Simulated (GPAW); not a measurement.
# RuN in GPAW: convergence with k mesh

Input of the first run (k mesh 2 × 2 × 2); the others differ in this setting and in those tied to it:

File run.py:

```python
from ase.dft.bandgap import bandgap
from ase.io import read, write
from ase.units import GPa
from gpaw import GPAW, PW

atoms = read('RuN.xyz')

calc = GPAW(mode=PW(800),
            xc='PBE',
            kpts={'size': (2, 2, 2), 'gamma': True},
            occupations={'name': 'fermi-dirac', 'width': 0.05},
            nbands=21,
            convergence={'density': 1e-05, 'energy': 1e-05},
            maxiter=100,
            txt='gpaw.txt')
atoms.calc = calc
energy = atoms.get_potential_energy()
forces = atoms.get_forces()
stress = atoms.get_stress()
calc.write('gs.gpw')
write('result.traj', atoms)
print(f'Energy: {energy:.6f} eV')
print('Forces (eV/A):')
print(forces.round(4))
print('Stress (GPa):', (stress / GPa).round(3))
print('Fermi level:', round(calc.get_fermi_level(), 4), 'eV')
print(f'Gap: {bandgap(calc)[0]:.4f} eV, direct: {bandgap(calc, direct=True)[0]:.4f} eV')
```

File RuN.xyz:

```xyz
2
Lattice="0.0000000000 2.4474395000 2.4474395000 2.4474395000 0.0000000000 2.4474395000 2.4474395000 2.4474395000 0.0000000000" Properties=species:S:1:pos:R:3 pbc="T T T"
Ru     0.0000000000      0.0000000000      0.0000000000
N      1.2237197500      1.2237197500      1.2237197500
```

Potentials or basis: GPAW PAW data sets (gpaw-data 1.2.1), pw.

Command:

```console
$ OMP_NUM_THREADS=1 python run.py
```

The cell comes from a database or a generator and needn't be the stable form of this composition.

Hardware: 1 thread of Arm Neoverse V2, with other jobs on the host.

| k mesh | energy less the tightest run, at zero smearing (meV/atom) | pressure (GPa) | SCF cycles | CPU time (s) | peak memory (GiB) |
| --- | --- | --- | --- | --- | --- |
| 2 × 2 × 2 | 425.38 | -23.06 | 10 | 3.8 | 0.15 |
| 3 × 3 × 3 | 33.48 | -34.63 | 10 | 4.5 | 0.15 |
| 4 × 4 × 4 | -17.87 | -34.80 | 10 | 7 | 0.15 |
| 5 × 5 × 5 | 5.25 | -34.77 | 10 | 8 | 0.15 |
| 6 × 6 × 6 | -4.56 | -34.96 | 10 | 12 | 0.16 |
| 7 × 7 × 7 | -0.33 | -34.78 | 10 | 14 | 0.16 |
| 9 × 9 × 9 | -1.77 | -34.83 | 10 | 23 | 0.17 |
| 10 × 10 × 10 | 1.52 | -34.80 | 10 | 30 | 0.18 |
| 13 × 13 × 13 | 0.00 | -34.81 | 10 | 51 | 0.21 |

Against the tightest run, the pressure stays within 0.1 GPa from 7 × 7 × 7 on. Not settled before the last step: the energy (to 1 meV/atom). Meshes of other sizes hit other points, so gaps and Fermi surfaces needn't settle smoothly. The tightest run that finished is the yardstick and may itself not be fully converged.

Caveat, for the tightest run too: the pressure on the cell as given is tens of GPa.
